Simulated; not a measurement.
**CsI₃, before and after**

Recipe of this trial structure of CsI₃: random cell by space group and Wyckoff sites (Pm-3m, No. 221). Lengths were set from tabulated atomic sizes, so they are only a guess.

start.cif

```cif
data_structure
_symmetry_space_group_name_H-M 'Pm-3m'
_symmetry_Int_Tables_number 221
_cell_length_a 9.0058
_cell_length_b 9.0058
_cell_length_c 9.0058
_cell_angle_alpha 90.000
_cell_angle_beta 90.000
_cell_angle_gamma 90.000
_cell_volume 730.41
loop_
_atom_site_label
_atom_site_type_symbol
_atom_site_symmetry_multiplicity
_atom_site_Wyckoff_symbol
_atom_site_fract_x
_atom_site_fract_y
_atom_site_fract_z
_atom_site_occupancy
Cs1 Cs 3 d 0.50000 0.00000 0.00000 1
I1 I 6 f 0.70308 0.50000 0.50000 1
I2 I 3 c 0.00000 0.50000 0.50000 1
```

All numbers below come from DFT PBE, scalar-relativistic, plane waves, PAW. Cutoff 420 eV, Gaussian smearing, Γ-centred meshes. Cell and atoms relax first on a coarse mesh and then on a converged one. In between, the cell is made exact in the group found at 0.06 Å. The steps can't lower the symmetry of their start. No spin polarisation.

end.cif

```cif
data_structure
_symmetry_space_group_name_H-M 'Pm-3m'
_symmetry_Int_Tables_number 221
_cell_length_a 11.7027
_cell_length_b 11.7027
_cell_length_c 11.7027
_cell_angle_alpha 90.000
_cell_angle_beta 90.000
_cell_angle_gamma 90.000
_cell_volume 1602.73
loop_
_atom_site_label
_atom_site_type_symbol
_atom_site_symmetry_multiplicity
_atom_site_Wyckoff_symbol
_atom_site_fract_x
_atom_site_fract_y
_atom_site_fract_z
_atom_site_occupancy
Cs1 Cs 3 d 0.50000 0.00000 0.00000 1
I1 I 6 f 0.74886 0.50000 0.50000 1
I2 I 3 c 0.00000 0.50000 0.50000 1
```

The symmetry stays Pm-3m (No. 221). The volume per atom grows by 119.4 %, from 60.9 to 133.6 Å³. The shortest distance goes from 2.59 Å (I–I) to 2.94 Å (I–I). The energy falls by about 2.3 eV/atom (the start's value is from the coarse mesh).

| Item | Value |
| --- | --- |
| Volume per atom | 133.56 Å³ |
| Density | 1.60 g/cm³ |
| Formation energy | −0.309 eV/atom |
| Gap on the 4×4×4 mesh of the 12-atom cell | 0.34 eV |

Formation energies are uncorrected and refer to the elements' standard structures at the same level. It lies below the elements, which doesn't yet make it stable against other compounds or structures.

The last run used Gaussian smearing of 0.01 eV. Weakly bound directions are ill-defined at this level, which has no dispersion term. Spin–orbit coupling, which can matter for I, is left out. Kohn–Sham gaps at this level usually fall short of measured ones. The missing spin–orbit coupling can work the other way here. The reference form of I is held partly by dispersion forces, which this level lacks. Small gaps are read on the mesh alone, and bands can cross between its points. Symmetry constrained the relaxation, so the result can be a saddle point. In all, the 3 runs took 31 min on 1 thread of Arm Neoverse N1, on a shared host.
